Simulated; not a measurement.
## Competing defect configurations in cubic perovskite CsCaF3, charge 0

Calculated with an electronic-structure code (density functional theory, PAW, plane waves); no spin–orbit coupling unless a column names it. Supercell Cs8GeCa7F24, charge 0, a = 8.989 Å, b = 8.989 Å, c = 8.989 Å, α = 90.00°, β = 90.00°, γ = 90.00°, the single k point (¼, ¼, ¼). All starts hold the same atoms, so total energies compare directly. Each was relaxed with PBEsol in a fixed cell; other functionals are single points on PBEsol atoms.

Starts (places in fractions of the cell):
- start 1: Ge started on a Cs site and Cs started on a Ca site, 3.89 Å apart at the start at (0.500, 0.500, 0.500; 0.250, 0.250, 0.250)
- start 2: Ge started on a Ca site at (0.250, 0.250, 0.250)

Q: Which start is likely to end lowest, and by about how much?

A: PBEsol: start 2, by 1.97 eV over the next; r²SCAN: start 2, by 2.16 eV over the next; HSE06: start 2, by 2.09 eV over the next.

| start | PBEsol energy above the lowest (eV) | r²SCAN energy above the lowest (eV) | HSE06 energy above the lowest (eV) | moment (μB, PBEsol) | nearest atoms at the end (Å) |
| --- | --- | --- | --- | --- | --- |
| start 1 | 1.97 | 2.16 | 2.09 | 0 (no spin) | F 1.91, F 1.93, F 2.00, F 2.33 |
| start 2 | 0.00 | 0.00 | 0.00 | 0 (no spin) | F 2.22, F 2.23, F 2.24, F 2.24 |

The functionals agree on the lowest. By HSE06 the Boltzmann weight of the second against the lowest is about 3e-11 at 1000 K, before site counts and vibrations.

Nearest atoms count from the first placed atom, else from the first vacant site. Each end is a point of small forces, not tested as a minimum, and a lower structure may exist that no start reached. The ideal cubic host may itself distort, and open points of one kind can be equal by symmetry.

Cost: 6 timed runs behind this (inputs of 40 atoms) took 14 to 93 s of wall time each (median 38 s), on 8 threads of Intel Xeon Platinum 8259CL or Intel Xeon Platinum 8488C. Among them: r2SCAN single point (2 runs), 14 to 21 s each; PBEsol relaxation, 55 s; HSE06 single point (2 runs), 70 to 93 s each. Launch command: `dft run in.yaml --threads 8 --pin off --max-ram 13300MiB --runs-dir r --events-out ev --progress --plain`. The times give a sense of scale, and aren't a controlled comparison. The machines were shared, and the program was a development build.
